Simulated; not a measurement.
System: MnAl (CsCl type), 2 atoms in the cell.

The calculation used PBE, all-electron LAPW, point nucleus in a development build.

k-mesh 8×8×8 Γ-centred; Fermi–Dirac smearing of 0.1 eV; no spin polarisation.

```yaml
crystal:
  lattice:
    - [2.94000, 0.00000, 0.00000]
    - [0.00000, 2.94000, 0.00000]
    - [0.00000, 0.00000, 2.94000]
  atoms:
    - { symbol: Mn, position: [0.00000, 0.00000, 0.00000] }
    - { symbol: Al, position: [0.50000, 0.50000, 0.50000] }
```
Lattice in Å, positions in fractions of it.

(1) What pressure does the calculation give?

Answers

(1) The pressure is -3.93 GPa, so at these settings the cell is stretched and would shrink.

This cubic structure is a model: it isn't the usual form of the substance at ambient conditions, and such phases are metastable or hypothetical. The k-mesh is modest, so these values aren't fully converged in k. Spin polarisation is left out, and a magnetic state may lie lower.
